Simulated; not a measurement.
## Relaxing hafnium (A15)

The calculation used an electronic-structure code, DFT, r2SCAN, plane waves (500 eV) with PAW, scalar-relativistic. The PAW files were generated under PBE, with cores re-solved for the functional.

k-point mesh 5×5×5, Fermi-Dirac smearing 0.1 eV, no spin polarisation. Cell and atoms relax.

Starting structure:

```yaml
crystal:
  lattice:
    - [5.6361846402, 0.0, 0.0]
    - [0.0, 5.6361846402, 0.0]
    - [0.0, 0.0, 5.6361846402]
  atoms:
    - { symbol: Hf, position: [0.0, 0.0, 0.0] }
    - { symbol: Hf, position: [0.5, 0.5, 0.5] }
    - { symbol: Hf, position: [0.25, 0.0, 0.5] }
    - { symbol: Hf, position: [0.75, 0.0, 0.5] }
    - { symbol: Hf, position: [0.5, 0.25, 0.0] }
    - { symbol: Hf, position: [0.5, 0.75, 0.0] }
    - { symbol: Hf, position: [0.0, 0.5, 0.25] }
    - { symbol: Hf, position: [0.0, 0.5, 0.75] }
hamiltonian:
  xc: r2scan
  pseudopotentials:
    kind: paw
    paw:
      Hf: "pseudopotentials/Hf.paw"
basis:
  ecutwfc: 500
  fft_grid_basis: typed
kpoints:
  mp_grid: { grid: [5, 5, 5], shift: [0, 0, 0] }
magnetization:
  spin_polarized: false
scf:
  occupations: { method: fermi_dirac, width: 0.1 }
relax:
  max_steps: 60
  f_tol: 0.01
  cell: {}
```

Problem. What cell does the relaxation end in?

Solution. Pm-3n with a = 5.642 Å; 22.45 Å³ per atom against 22.38 at the start (0.3 %).

Problem. How much energy does the relaxation gain?

Solution. 0.1 meV per atom.

Run time: the r2SCAN relaxation behind this (8 atoms in its input) needed 91 s on 2 threads (processor not recorded). The program was a development build.
